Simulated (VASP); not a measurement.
# ZrH (Cccm) in VASP: settings compared

One crystal, ZrH, is run at these levels: PBE, r2SCAN; tasks: relaxation of cell and atoms, single point.

Everything below comes from runs of VASP 6.6.1. Logs are shortened: lines on timing, memory, paths and dates and some standing lists are left out, and cuts for length are marked.

## (1) The structure

Symmetry: Cccm, No. 66, orthorhombic system. The conventional cell has a = 4.548 Å, b = 4.614 Å, c = 5.002 Å, α = 90.00°, β = 90.00°, γ = 90.00°. Zr (site symmetry 2/m) has 4 H at 2.05 Å as nearest neighbours. H (site symmetry 222) is surrounded by 4 Zr at 2.05 Å.

The cell was built by a generator and needn't be a form met in nature.

## (2) Relaxation of cell and atoms, PBE

INCAR

```
SYSTEM = ZrH
PREC = Accurate
ENCUT = 520
EDIFF = 1E-7
ISMEAR = 0
SIGMA = 0.1
LREAL = .False.
LASPH = .True.
NELM = 120
ALGO = Normal
ISIF = 3
LWAVE = .False.
LCHARG = .False.
GGA = PE
IBRION = 2
NSW = 60
EDIFFG = -0.005
POTIM = 0.3
```

KPOINTS

```
regular mesh
0
Gamma
  11 11 7
  0 0 0
```

POSCAR

```
ZrH                                     
1.0
    2.2740000000     -2.3070000000      0.0000000000
    2.2740000000      2.3070000000      0.0000000000
    0.0000000000      0.0000000000      5.0020000000
  Zr              H             
     2     2
Direct
     0.0000000000000000    0.5000000000000000    0.5000000000000000
     0.5000000000000000    0.0000000000000000    0.0000000000000000
     0.5000000000000000    0.5000000000000000    0.7500000000000000
     0.5000000000000000    0.5000000000000000    0.2500000000000000
```

Potentials or basis: VASP PAW PBE potentials, release 64 (Zr_sv, H).

The run is started by

```
$ cat potpaw_PBE.64/Zr_sv/POTCAR potpaw_PBE.64/H/POTCAR > POTCAR
$ mpirun -np 1 vasp_std > vasp.out
```

OUTCAR:

```text
SYSTEM = ZrH
   PREC = Accurate
   ENCUT = 520
   EDIFF = 1E-7
   ISMEAR = 0
   LREAL = .False.
   LASPH = .True.
   NELM = 120
   ISIF = 3
   GGA = PE
   IBRION = 2
   NSW = 60
   EDIFFG = -0.005
   POTIM = 0.3

 ion  position               nearest neighbor table
   1  0.000  0.500  0.500-   3 2.05   4 2.05   3 2.05   4 2.05   2 3.38   2 3.38   2 3.38   2 3.38
                             2 3.40   2 3.40   2 3.40   2 3.40
   2  0.500  0.000  0.000-   3 2.05   4 2.05   3 2.05   4 2.05   1 3.38   1 3.38   1 3.38   1 3.38
                             1 3.40   1 3.40   1 3.40   1 3.40
   3  0.500  0.500  0.750-   1 2.05   2 2.05   2 2.05   1 2.05
   4  0.500  0.500  0.250-   1 2.05   2 2.05   2 2.05   1 2.05

  LATTYP: Found a base centered orthorhombic cell.
 ALAT       =     4.5480000000
 B/A-ratio  =     1.0145118734
 C/A-ratio  =     1.0998240985

  Lattice vectors:

 A1 = (   2.2740000000,  -2.3070000000,   0.0000000000)
 A2 = (   2.2740000000,   2.3070000000,   0.0000000000)
 A3 = (   0.0000000000,   0.0000000000,   5.0020000000)

Analysis of symmetry for initial positions (statically):
=====================================================================
 Subroutine PRICEL returns:
 Original cell was already a primitive cell.

 Routine SETGRP: Setting up the symmetry group for a
 base centered orthorhombic supercell.

 Subroutine GETGRP returns: Found  8 space group operations
 (whereof  4 operations were pure point group operations)
 out of a pool of  8 trial point group operations.

The static configuration has the point symmetry C_2h.
 The point group associated with its full space group is D_2h.

Analysis of symmetry for dynamics (positions and initial velocities):
=====================================================================
 Subroutine PRICEL returns:
 Original cell was already a primitive cell.

 Routine SETGRP: Setting up the symmetry group for a
 base centered orthorhombic supercell.

 Subroutine GETGRP returns: Found  8 space group operations
 (whereof  4 operations were pure point group operations)
 out of a pool of  8 trial point group operations.

The dynamic configuration has the point symmetry C_2h.
 The point group associated with its full space group is D_2h.

 Subroutine INISYM returns: Found  8 space group operations
 (whereof  4 operations are pure point group operations),
 and found     1 'primitive' translations

----------------------------------------------------------------------------------------

                                     Primitive cell

  volume of cell :      52.4822

  direct lattice vectors                    reciprocal lattice vectors
     2.274000000 -2.307000000  0.000000000     0.219876869 -0.216731686  0.000000000
     2.274000000  2.307000000  0.000000000     0.219876869  0.216731686  0.000000000
     0.000000000  0.000000000  5.002000000     0.000000000  0.000000000  0.199920032

  length of vectors
     3.239340211  3.239340211  5.002000000     0.308736880  0.308736880  0.199920032

  position of ions in fractional coordinates (direct lattice)
     0.000000000  0.500000000  0.500000000
     0.500000000  0.000000000  0.000000000
     0.500000000  0.500000000  0.750000000
     0.500000000  0.500000000  0.250000000

  ion indices of the primitive-cell ions
   primitive index   ion index
                 1           1
                 2           2
                 3           3
                 4           4

----------------------------------------------------------------------------------------

 KPOINTS: regular mesh

Automatic generation of k-mesh.
 Grid dimensions read from file:
 generate k-points for:   11   11    7
[... 73 lines left out ...]
   TEBEG  =    0.0;   TEEND  =   0.0 temperature during run
   PSTRESS=    0.0 pullay stress
   NELECT =      26.0000    total number of electrons
   NUPDOWN=      -1.0000    fix difference up-down
   EMIN   =  10.00;   EMAX   =-10.00  energy-range for DOS
   EFERMI =   0.00;   METHOD = LEGACY
   ISMEAR =     0;   SIGMA  =   0.10  broadening in eV -4-tet -1-fermi 0-gaus
   EFERMI_NEDOS =   21; number of points for ismear=-14 and -15
   IALGO  =     38    algorithm
   IMIX   =      4    mixing-type and parameters
     AMIX     =   0.40;   BMIX     =  1.00
     AMIX_MAG =   1.60;   BMIX_MAG =  1.00
  volume/ion in A,a.u.               =      13.12        88.54
  Fermi-wavevector in a.u.,A,eV,Ry     =   1.295375  2.447903 22.830512  1.677995
  Thomas-Fermi vector in A             =   2.426898
   LORBIT       =      0    0 simple, 1 ext, 2 COOP (PROOUT), +10 PAW based schemes
   GGA     = PE    functional components
   LHFCALC =     F    Hartree Fock is set to
   AEXX    =    0.0000 exact exchange contribution
   IVDW    =     0    specifies the selected vdW correction
   LEPSILON=     F    determine dielectric tensor
   LRPA    =     F    only Hartree local field effects (RPA)
 conjugate gradient relaxation of ions
 non-spin polarized calculation
 Gauss-broadening in eV      SIGMA  =   0.10
  energy-cutoff  :      520.00
  volume of cell :       52.48
 maximum number of plane-waves:      1437
   NGX = 13   NGY = 13   NGZ = 19

--------------------------------------- Ionic step        1  -------------------------------------------

 number of electron      25.9999998 magnetization

 Free energy of the ion-electron system (eV)
  ---------------------------------------------------
  ext. energy  EPLUGINS =         0.00000000
  ---------------------------------------------------
  free energy    TOTEN  =       -25.53750805 eV

  energy without entropy =      -25.52578496  energy(sigma->0) =      -25.53164651

------------------------ aborting loop because EDIFF is reached ----------------------------------------

  FORCE on cell =-STRESS in cart. coord.  units (eV):
  Direction    XX          YY          ZZ          XY          YZ          ZX
  --------------------------------------------------------------------------------------
  -------------------------------------------------------------------------------------
  Total        0.0158852     -0.0065570     -0.0266039      0.0000000      0.0000000      0.0000000
  in kB        0.4849449     -0.2001728     -0.8121661      0.0000000      0.0000000      0.0000000
  external PRESSURE =      -0.1757980 kB  Pullay stress =       0.0000000 kB

 VOLUME and BASIS-vectors are now :
 -----------------------------------------------------------------------------
  energy-cutoff  :      520.00
  volume of cell :       52.48
      direct lattice vectors                 reciprocal lattice vectors
     2.274000000 -2.307000000  0.000000000     0.219876869 -0.216731686  0.000000000
     2.274000000  2.307000000  0.000000000     0.219876869  0.216731686  0.000000000
     0.000000000  0.000000000  5.002000000     0.000000000  0.000000000  0.199920032

 POSITION                                       TOTAL-FORCE (eV/Angst)
 -----------------------------------------------------------------------------------
      1.13700      1.15350      2.50100         0.000000      0.000000      0.000000
      1.13700     -1.15350      0.00000         0.000000      0.000000      0.000000
      2.27400      0.00000      3.75150         0.000000     -0.000000     -0.000000
      2.27400      0.00000      1.25050         0.000000      0.000000      0.000000
 -----------------------------------------------------------------------------------
    total drift:                                0.000000      0.000000     -0.000000

  FREE ENERGIE OF THE ION-ELECTRON SYSTEM (eV)
  ---------------------------------------------------
  free  energy   TOTEN  =       -25.5375080513 eV

  energy  without entropy=      -25.5257849618  energy(sigma->0) =      -25.53164651

--------------------------------------- Ionic step        2  -------------------------------------------

 number of electron      25.9999998 magnetization

 Free energy of the ion-electron system (eV)
  ---------------------------------------------------
  ext. energy  EPLUGINS =         0.00000000
  ---------------------------------------------------
  free energy    TOTEN  =       -25.53751451 eV

  energy without entropy =      -25.52581401  energy(sigma->0) =      -25.53166426

 E-fermi :   8.1719     XC(G=0): -10.9942

 val. band max:        8.1596538541   @ k =   0.0000   0.0000   0.0000
 cond. band min:       8.1736413867   @ k =   0.0909  -0.0000   0.1429
 fundamental gap:      0.0139875326
 Fermi energy:         8.1718564414

 k-point     1 :       0.0000    0.0000    0.0000
  band No.  band energies     occupation
      1     -40.8057      2.00000
      2     -40.7061      2.00000
      3     -19.1584      2.00000
      4     -18.6751      2.00000
      5     -18.6624      2.00000
      6     -18.4905      2.00000
[... 457 lines left out ...]
      4     -18.8563      2.00000
      5     -18.7327      2.00000
      6     -18.6498      2.00000
[... 9 lines left out ...]
     16       9.8068      0.00000
     17      10.5720      0.00000

 [... further k-points ...]

------------------------ aborting loop because EDIFF is reached ----------------------------------------

  FORCE on cell =-STRESS in cart. coord.  units (eV):
  Direction    XX          YY          ZZ          XY          YZ          ZX
  --------------------------------------------------------------------------------------
  -------------------------------------------------------------------------------------
  Total        0.0195633     -0.0027033     -0.0166219     -0.0000000      0.0000000      0.0000000
  in kB        0.5973030     -0.0825377     -0.5074984     -0.0000000      0.0000000      0.0000000
  external PRESSURE =       0.0024223 kB  Pullay stress =       0.0000000 kB

 VOLUME and BASIS-vectors are now :
 -----------------------------------------------------------------------------
  energy-cutoff  :      520.00
  volume of cell :       52.48
      direct lattice vectors                 reciprocal lattice vectors
     2.274261401 -2.306890535  0.000000000     0.219851597 -0.216741970  0.000000000
     2.274261401  2.306890535  0.000000000     0.219851597  0.216741970  0.000000000
     0.000000000  0.000000000  5.001037031     0.000000000  0.000000000  0.199958527

 POSITION                                       TOTAL-FORCE (eV/Angst)
 -----------------------------------------------------------------------------------
      3.41139     -1.15345      2.50052        -0.000000      0.000000      0.000000
      1.13713     -1.15345      0.00000         0.000000      0.000000      0.000000
      2.27426      0.00000      3.75078        -0.000000     -0.000000      0.000000
      2.27426      0.00000      1.25026        -0.000000     -0.000000     -0.000000
 -----------------------------------------------------------------------------------
    total drift:                               -0.000000     -0.000000     -0.000000

  FREE ENERGIE OF THE ION-ELECTRON SYSTEM (eV)
  ---------------------------------------------------
  free  energy   TOTEN  =       -25.5375145133 eV

  energy  without entropy=      -25.5258140101  energy(sigma->0) =      -25.53166426

 reached required accuracy - stopping structural energy minimisation
```

Run time: 65 s. Hardware: 1 thread of Intel Xeon 6975P-C (Granite Rapids), shared host; peak memory 0.24 GiB.

What came out:

| Quantity | Value |
| --- | --- |
| Free energy | -25.5375 eV |
| Relaxed volume | 13.12 Å³/atom |
| Relaxed cell | a = 3.239 Å, b = 3.239 Å, c = 5.001 Å, α = 90.00°, β = 90.00°, γ = 90.82° |
| Space group after relaxing (to 0.05 Å) | Cccm (No. 66) |
| Energy gained by relaxing | 0.0 meV/atom |
| Ionic steps | 2 |
| Pressure after relaxing | 0.0 GPa |
| Band gap on the k mesh | none (metal or under the smearing width) |

Final structure:
```yaml
crystal:
  lattice:
    - [2.27426, -2.30689, 0.00000]
    - [2.27426, 2.30689, 0.00000]
    - [0.00000, 0.00000, 5.00104]
  atoms:
    - { symbol: Zr, position: [0.00000, 0.50000, 0.50000] }
    - { symbol: Zr, position: [0.50000, 0.00000, 0.00000] }
    - { symbol: H, position: [0.50000, 0.50000, 0.75000] }
    - { symbol: H, position: [0.50000, 0.50000, 0.25000] }
```

## (3) Single point, r2SCAN

INCAR

```
SYSTEM = ZrH
PREC     = Accurate       ! precision mode
ENCUT    = 520            ! plane-wave cutoff, eV
EDIFF    = 1E-6           ! SCF threshold, eV
ISMEAR   = 0              ! smearing method
SIGMA    = 0.1            ! smearing width, eV
LREAL    = .FALSE.        ! projectors in reciprocal space
LASPH    = .TRUE.         ! aspherical terms in the spheres
NELM     = 150            ! most SCF steps
ALGO     = Normal         ! electronic algorithm
ISIF     = 2              ! what is computed and relaxed
LWAVE    = .FALSE.        ! write WAVECAR
LCHARG   = .FALSE.        ! write CHGCAR
METAGGA  = R2SCAN         ! meta-GGA
LMIXTAU  = .TRUE.
```

KPOINTS

```
Automatic mesh
0
G
  11 11 7
  0 0 0
```

POSCAR

```
ZrH                                     
1.0
    2.2742614005     -2.3068905347      0.0000000000
    2.2742614005      2.3068905347      0.0000000000
    0.0000000000      0.0000000000      5.0010370313
  Zr              H             
     2     2
Direct
     1.0000000000000000    0.5000000000000000    0.5000000000000000
     0.5000000000000000    0.0000000000000000    0.0000000000000000
     0.5000000000000000    0.5000000000000000    0.7500000000000000
     0.5000000000000000    0.5000000000000000    0.2500000000000000
```

Potentials or basis: VASP PAW PBE potentials, release 64 (Zr_sv, H).

The run is started by

```
$ cat potpaw_PBE.64/Zr_sv/POTCAR potpaw_PBE.64/H/POTCAR > POTCAR
$ mpirun -np 1 vasp_std > vasp.out
```

Wall time 4 min (1 thread of Intel Xeon 6975P-C (Granite Rapids), shared host); peak memory 0.24 GiB.

It converged, with:

```
Free energy            : -54.3933 eV
Pressure               : -0.1 GPa
Band gap on the k mesh : none (metal or under the smearing width)
```

Stress tensor (GPa, compression positive):
```
 0.42  0.00  0.00
 0.00  0.17  0.00
 0.00  0.00 -0.96
```

Levels at points of the mesh, in eV from the Fermi level:
```tsv
k point	band 11	band 12	band 13	band 14	band 15	band 16
(0.00, 0.00, 0.00)	-3.13	-3.07	0.06	0.79	0.90	2.39
```

Caveat: the PAW data sets were made with another functional, which shifts forces and pressure a little.

## (4) Relaxation of cell and atoms, PBE

This run uses another cell than the first one, of 13.18 Å³/atom, 1.005 times its volume.

INCAR

```
SYSTEM = ZrH
PREC = Accurate
ENCUT = 520
EDIFF = 1E-6
ISMEAR = 0
SIGMA = 0.1
LREAL = .False.
LASPH = .True.
NELM = 120
ALGO = Normal
ISIF = 3
LWAVE = .False.
LCHARG = .False.
GGA = PE
IBRION = 2
NSW = 90
EDIFFG = -0.01
```

KPOINTS

```
regular mesh
0
Gamma
  11 11 7
  0 0 0
```

POSCAR

```
ZrH
1.0
    3.2540000000      0.0000000000      0.0000000000
    0.0000000000      3.2540000000      0.0000000000
    0.0000000000      0.0000000000      4.9790000000
Zr H
2 2
Direct
    0.5000000000      0.0000000000      0.7286603700
    0.0000000000      0.5000000000      0.2713396300
    0.5000000000      0.5000000000      0.0000000000
    0.0000000000      0.0000000000      0.0000000000
```

The run is started by

```
$ cat potpaw_PBE.64/Zr_sv/POTCAR potpaw_PBE.64/H/POTCAR > POTCAR
$ mpirun -np 1 vasp_std > vasp.out
```

It took 56 s on 1 thread of Intel Xeon 6975P-C (Granite Rapids), shared host; peak memory 0.2 GiB.

Results (log left out):

* Free energy: -25.2042 eV
* Relaxed volume: 13.22 Å³/atom
* Relaxed cell: a = 3.257 Å, b = 3.257 Å, c = 4.986 Å, α = 90.00°, β = 90.00°, γ = 90.00°
* Space group after relaxing (to 0.05 Å): P4/nmm (No. 129)
* Energy gained by relaxing: 0.1 meV/atom
* Ionic steps: 4
* Pressure after relaxing: 0.0 GPa
* Largest force after relaxing: 0.004 eV/Å
* Band gap on the k mesh: none (metal or under the smearing width)

Forces in eV/Å, atoms in the order of the input:
```
Zr   0.000  0.000 -0.004
Zr   0.000  0.000  0.004
H    0.000  0.000  0.000
H    0.000  0.000  0.000
```

The path:
```
step  energy change (eV)  largest force (eV/Å)  pressure (GPa)  volume (Å³)
   1              0.0000                0.0267            0.39        52.72
   2             -0.0002                0.0072           -0.15        52.96
   3             -0.0003                0.0119           -0.02        52.91
   4             -0.0003                0.0040           -0.02        52.90
```

Final structure:
```cif
data_structure
_symmetry_space_group_name_H-M 'P 1'
_symmetry_Int_Tables_number 1
_cell_length_a 3.2573
_cell_length_b 3.2573
_cell_length_c 4.9856
_cell_angle_alpha 90.000
_cell_angle_beta 90.000
_cell_angle_gamma 90.000
_cell_volume 52.90
loop_
_atom_site_label
_atom_site_type_symbol
_atom_site_fract_x
_atom_site_fract_y
_atom_site_fract_z
_atom_site_occupancy
Zr1 Zr 0.50000 0.00000 0.72835 1
Zr2 Zr 0.00000 0.50000 0.27165 1
H1 H 0.50000 0.50000 0.00000 1
H2 H 0.00000 0.00000 0.00000 1
```

Levels at points of the mesh, in eV from the Fermi level:
```tsv
k point	band 10	band 11	band 12	band 13	band 14	band 15	band 16	band 17
(0.00, 0.00, 0.00)	-4.10	-2.62	-0.69	0.39	0.97	0.97	2.85	3.36
```

## (5) Relaxation of cell and atoms, PBE

This run uses another cell than the first one, of 13.22 Å³/atom, 1.008 times its volume.

Edit INCAR of step 4 so:

```diff
@@ -3,3 +3,3 @@
 ENCUT = 520
-EDIFF = 1E-6
+EDIFF = 1E-7
 ISMEAR = 0
@@ -15,3 +15,4 @@
 IBRION = 2
-NSW = 90
-EDIFFG = -0.01
+NSW = 60
+EDIFFG = -0.005
+POTIM = 0.3
```

KPOINTS is that of step 4.

POSCAR

```
ZrH                                     
1.0
    3.2573292665      0.0000000000     -0.0000000000
    0.0000000000      3.2573292665      0.0000000000
    0.0000000000      0.0000000000      4.9856403825
  Zr              H             
     2     2
Direct
     0.5000000000000000    0.0000000000000000    0.7283484602096767
     1.0000000000000000    0.5000000000000000    0.2716515397903234
     0.5000000000000000    0.5000000000000000    0.0000000000000000
     0.0000000000000000    0.0000000000000000    0.0000000000000000
```

The run is started by

```
$ cat potpaw_PBE.64/Zr_sv/POTCAR potpaw_PBE.64/H/POTCAR > POTCAR
$ mpirun -np 1 vasp_std > vasp.out
```

It took 30 s on 1 thread of Intel Xeon 6975P-C (Granite Rapids), shared host; peak memory 0.2 GiB.

Results (log left out):

| Quantity | Value |
| --- | --- |
| Free energy | -25.2044 eV |
| Pressure after relaxing | 0.0 GPa |
| Largest force after relaxing | 0.004 eV/Å |
| Band gap on the k mesh | none (metal or under the smearing width) |

Forces in eV/Å, atoms in the order of the input:
```
Zr   0.000  0.000 -0.004
Zr   0.000  0.000  0.004
H    0.000  0.000  0.000
H    0.000  0.000  0.000
```

Final structure:
```
Zr H
1.0
     3.25733    0.00000    0.00000
     0.00000    3.25733    0.00000
     0.00000    0.00000    4.98564
Zr H
2 2
Direct
  0.50000 0.00000 0.72835
  0.00000 0.50000 0.27165
  0.50000 0.50000 0.00000
  0.00000 0.00000 0.00000
```

Levels at points of the mesh, in eV from the Fermi level:
```
           k point  band 11  band 12  band 13  band 14  band 15  band 16
(0.00, 0.00, 0.00)    -2.62    -0.69     0.39     0.97     0.97     2.85
```

Caveat: the relaxation stopped at its first step, so nothing moved.

(Continued in part 2 of 2.)
